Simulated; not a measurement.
Level of theory: DFT PBE, scalar-relativistic, plane waves, PAW. All cells share a 420 eV cutoff and Γ-centred k meshes spaced about 0.3 Å⁻¹ or finer (0.25 for metals, 2π included). No spin polarisation.

Temperature and zero-point effects are left out.

Two forms of ScTl₂PtN₃ were relaxed alike.

A.

```yaml
crystal:
  lattice:
    - [3.30032, 0.00000, 0.00000]
    - [-1.65016, 2.85816, 0.00000]
    - [0.00000, 0.00000, 11.82041]
  atoms:
    - { symbol: Sc, position: [0.00000, 0.00000, 0.39243] }
    - { symbol: Tl, position: [0.33333, 0.66667, 0.85388] }
    - { symbol: Tl, position: [0.66667, 0.33333, 0.15609] }
    - { symbol: Pt, position: [0.33333, 0.66667, 0.59925] }
    - { symbol: N, position: [0.33333, 0.66667, 0.30579] }
    - { symbol: N, position: [0.66667, 0.33333, 0.51216] }
    - { symbol: N, position: [0.00000, 0.00000, 0.68041] }
```

B.

```yaml
crystal:
  lattice:
    - [3.45622, 0.00000, 0.00000]
    - [0.00000, 3.45622, 0.00000]
    - [0.00000, 0.00000, 8.61716]
  atoms:
    - { symbol: Sc, position: [0.00000, 0.00000, 0.00000] }
    - { symbol: Tl, position: [0.50000, 0.50000, 0.27642] }
    - { symbol: Tl, position: [0.50000, 0.50000, 0.72358] }
    - { symbol: Pt, position: [0.00000, 0.00000, 0.50000] }
    - { symbol: N, position: [0.50000, 0.50000, 0.00000] }
    - { symbol: N, position: [0.00000, 0.00000, 0.25908] }
    - { symbol: N, position: [0.00000, 0.00000, 0.74092] }
```

Problem. Which is lower in energy, and by how much?

Solution. A is lower, by 0.32 eV/atom. A has space group P3m1 (No. 156), 15.9 Å³/atom and a gap of 0.04 eV on its mesh; B has space group P4/mmm (No. 123), 14.7 Å³/atom and no gap. Counting N atoms around Pt, Sc and Tl (those within 1.25 times the shortest such distance or 1.15 times the sum of covalent radii, 1.27 where that leaves under three; a plus sign parts nearer from farther groups; the shortest distance is added where it exceeds 1.18 times the sum of covalent radii; a slash parts the counts of unlike sites), A has Sc 3+3, Tl 3 from 2.6 Å/3 from 2.8 Å, Pt 6 and B has Sc 2+4, Tl 5, Pt 2. Both come from trial cells of a structure search.

No dispersion correction is applied, so the spacing and binding between layers, chains or molecules are poorly described (P3m1), and this can change margins and order among such cells. These runs have no spin–orbit coupling, which can matter for Pt and Tl. Trial moments fell under 0.15 μB along the way in P4/mmm; another start might hold them. Small gaps are read on the mesh alone, and bands can cross between its points. With atoms moved at random, A (by 8 meV/atom) fell into a lower structure. B had no clear such test and can be a saddle point.

Wall times, where recorded: PBE single point (2 runs, 7 atoms), 12 to 17 s each on one thread; PBE cell relaxation (2 runs, 7 atoms), 68 s to 2.7 min each on one thread; PBE phonon run, 25 min on 3 threads. They ran on Intel Xeon 6975P-C (Granite Rapids). Launch command of the longest: `dft run input.yaml --threads 3 --pin off --max-ram 7680MiB --backend cpu --events-out ev --progress --plain --runs-dir out`. Each time covers all that its run computed. The hosts were shared with other jobs. The program was a development build.
